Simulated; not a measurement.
Level of theory: DFT PBE, scalar-relativistic, plane waves, PAW. All cells share a 420 eV cutoff and Γ-centred k meshes spaced about 0.3 Å⁻¹ or finer (0.25 for metals, 2π included). No spin polarisation.

Temperature and zero-point effects are left out.

Two forms of Cs₃TeP₃ were relaxed alike.

A. Space group P-1 (No. 2), triclinic, a = 6.331 Å, b = 6.796 Å, c = 7.738 Å, α = 90.3°, β = 109.4°, γ = 95.0°. Cs on a site of symmetry 1 is surrounded by 4 P at 3.56–3.78 Å, 1 Te at 3.84 Å, 2 Cs at 4.09–4.17 Å, 1 Te at 4.13 Å and 1 P at 4.22 Å; Cs on a site of symmetry -1 is surrounded by 2 P at 3.40 Å, 4 P at 3.94–4.05 Å and 2 Te at 4.11 Å; Te has 2 P at 2.69 Å, 2 Cs at 3.84 Å, 2 P at 3.85 Å and 4 Cs at 4.11–4.13 Å; P on a site of symmetry 1 is surrounded by 1 P at 2.02 Å, 1 Te at 2.69 Å, 2 Cs at 3.56–3.69 Å, 1 Te at 3.85 Å and 3 Cs at 3.94–4.22 Å; P on a site of symmetry -1 has 2 Cs at 3.40 Å and 4 Cs at 3.75–3.78 Å.

B. Space group P-62m (No. 189), hexagonal, a = 8.534 Å, c = 4.808 Å. Around Cs lie 6 P at 3.76–3.78 Å, 2 Te at 4.04 Å and 6 Cs at 4.61–4.81 Å; around Te lie 3 P at 2.39 Å and 6 Cs at 4.04 Å; P has 1 Te at 2.39 Å and 6 Cs at 3.76–3.78 Å.

Question: Which form is favoured at zero pressure, and by what margin per atom?

Answer: A is lower, by 30 meV/atom. A has space group P-1 (No. 2), 44.7 Å³/atom and no gap on its mesh; B has space group P-62m (No. 189), 43.3 Å³/atom and a gap of 0.31 eV. Counting P or Te atoms around Cs (for each partner element, those within 1.25 times its shortest distance or 1.15 times the sum of covalent radii, where it is the nearest in units of that sum or under 1.3; a slash parts the counts of unlike sites), A has Cs 7/8 and B has Cs 8. A holds P–P pairs (shortest 2.02 Å); in B the shortest P–P distance is 4.13 Å. The lower one is the more open, so pressure narrows the difference. Both come from trial cells of a structure search, whose lowest cell (P3m1, 45.0 Å³/atom) lies 260 meV/atom below the lower of the two.

Spin–orbit coupling, which can matter for Te, is left out. Kohn–Sham gaps at this level usually fall short of measured ones. The missing spin–orbit coupling can work the other way here. Small gaps are read on the mesh alone, and bands can cross between its points. Cells relaxed within their symmetry can be saddle points. Some structure types and database cells were kept out of the candidates from the start, so a known form may be missing.

Cost: 3 of the runs behind this (PBE cell relaxation; inputs of 7 atoms) needed 2.2 to 18 min of wall time each, on one thread of Arm Neoverse V1. Launch command: `dft run input.yaml --threads 1 --pin off --max-ram 2560MiB --backend cpu --events-out ev --progress --plain --runs-dir out`. The hosts were shared, so the times are rough. The program was a development build.
